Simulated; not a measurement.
Input

```yaml
crystal:
  lattice:
    - [-1.5607106762, 1.5607106762, 1.5607106762]
    - [1.5607106762, -1.5607106762, 1.5607106762]
    - [1.5607106762, 1.5607106762, -1.5607106762]
  atoms:
    - { symbol: Re, position: [0.0, 0.0, 0.0] }
hamiltonian:
  xc: revpbe
  pseudopotentials:
    kind: paw
    paw:
      Re: "pseudopotentials/Re.paw"
basis:
  ecutwfc: 420
  fft_grid_basis: typed
kpoints:
  mp_grid: { grid: [16, 16, 16], shift: [0, 0, 0] }
magnetization:
  spin_polarized: false
scf:
  occupations: { method: fermi_dirac, width: 0.1 }
  lower_state_search: "off"
output:
  stress: true
```

and its output:

```
Engine: dft, aarch64-unknown-linux-gnu
Pseudopotentials: kind: paw
Pseudopotential: Re, paw, valence charge 15, recommended cutoff 420 eV (normal) 
Functional definition: revPBE
  parameter kappa = 1.245
  parameter beta = 0.06672455060314922
  exchange = pbe_x(kappa = kappa, mu = beta*pi^2/3)
  correlation = pbe_c(beta = beta)
Crystal: 1 atoms, lattice volume = 15.206 Å³
Basis set: ecut = 420 eV, 321 PW (Γ)
Bands: 12, of which v1, the nominal top of the filled ones, is band 8 counted from 1 (7 counted from 0)
Symmetry: 48 space group operations
Space group: Im-3m (ITA 229), of the structure as read, at distance tolerance 2.5e-5 Å
k-points: 145 of 4096
Non-local potential: Re, projectors of the file, l = 0: 3, l = 1: 2, l = 2: 2, l = 3: 1
PAW form: soft (Blöchl's): semilocal exchange-correlation on the pseudo side does not see the compensation charge
PAW frozen core: Re, regenerated for the run's functional, and the local potential with it (the file was generated under x = pbe(κ = 0.804, μ = 0.2195149727645171), c = pbe(β = 0.06672455060314922))
PAW one-centre angular grid: Re, 590 points (default); XC on 64 Gauss nodes
Initial density: superposition of atomic densities (neutral atoms: chi_scale 0, normalization atom), corrected by the library's trained network
Initial wavefunctions: pseudopotential atomic-orbital guess
Functional: x = revpbe(κ = 1.245, μ = 0.2195149727645171), c = pbe(β = 0.06672455060314922)
SCF iter   1: F=—  HF=-10876.997161 eV  |F-HF|=—  |Δ(HF+E_count)|=         —  Δρ=4.06e-3  dr2=9.88e-4  ethr=1.77e-3  ⟨swp⟩=5.0  Hψ=9003  notcnv=0
SCF iter   2: F=—  HF=-10876.997527 eV  |F-HF|=—  |Δ(HF+E_count)|=   3.65e-4  Δρ=2.03e-3  dr2=1.38e-4  ethr=6.59e-6  ⟨swp⟩=2.1  Hψ=3536  notcnv=0
SCF iter   3: F=—  HF=-10876.997676 eV  |F-HF|=—  |Δ(HF+E_count)|=   1.50e-4  Δρ=5.36e-4  dr2=9.76e-6  ethr=9.20e-7  ⟨swp⟩=2.0  Hψ=2553  notcnv=0
SCF iter   4: F=—  HF=-10876.997691 eV  |F-HF|=—  |Δ(HF+E_count)|=   1.46e-5  Δρ=6.44e-5  dr2=1.29e-7  ethr=6.51e-8  ⟨swp⟩=2.0  Hψ=2246  notcnv=0
iter 5 did not close the SCF: its close was put off for the readings that it lacked (scf_convergence_deferred on its scf_iter line)
SCF iter   5: F=-10876.997691 eV  HF=-10876.997691 eV  |F-HF|=4.60e-9  |Δ(HF+E_count)|=   2.15e-7  Δρ=1.16e-5  dr2=7.11e-9  ethr=8.61e-10  ⟨swp⟩=2.3  Hψ=2723  notcnv=0
SCF iter   6: F=-10876.997691 eV  HF=-10876.997691 eV  |F-HF|=1.64e-10  |Δ(HF+E_count)|=   3.04e-9  Δρ=2.35e-6  dr2=2.55e-10  ethr=4.74e-11  ⟨swp⟩=1.0  Hψ=5201  notcnv=0
SCF 1 converged in 6 iterations: F = -10876.997691 eV  dr2 = 2.55e-10
SCF converged after 6 iterations
Free energy (F): -10876.997691 eV
Harris-Foulkes:  -10876.997691 eV  (|F-HF|=1.64e-10)
Internal energy: -10876.963211 eV  (E = F + TS)
E sigma→0 (E₀):  -10876.980451 eV
Entropy (-TS):   -0.034480 eV (-34.480 meV/atom)
Fermi energy:    24.017825 eV
--- Per-component energies (eV) ---
  E_band       = -83.439670
  E_kinetic    = 539.721388
  E_local      = -783.634318  (includes V_loc(G=0)·N_el)
  E_nonlocal   = 48.114473
  E_hartree    = 279.208604
  E_xc         = -403.829673
  E_vxc        = -303.257863  (∫ρ·V_xc dr)
  E_paw        = -8667.835263  (= ΣΔE_a)
  E_vpaw       = -142.800151  (= ΣTr[D̂ρ^β])
  E_aug_tail   = -0.000080  (compensation charges beyond the density's cutoff)
  E_ewald      = -1888.695045
  E_core_change = -0.013298  (= ΣΔE_core)
  E_smearing   = -0.034480  (= −TS)
  E_closure    = -0.000000  (closes the sum)
  Σ components = -10876.997691   (vs F -10876.997691, Δ=0.00e0)
--- Stress (GPa, compression-positive) ---
        0.256132       0.000000       0.000000
        0.000000       0.256132       0.000000
        0.000000       0.000000       0.256132
  P = ⅓ Tr σ = 0.2561 GPa (2.561 kbar)
```

The revPBE equation of state behind this took 0.73 s of wall time on 2 threads of Arm Neoverse V2. The host was shared, and the program was a development build.
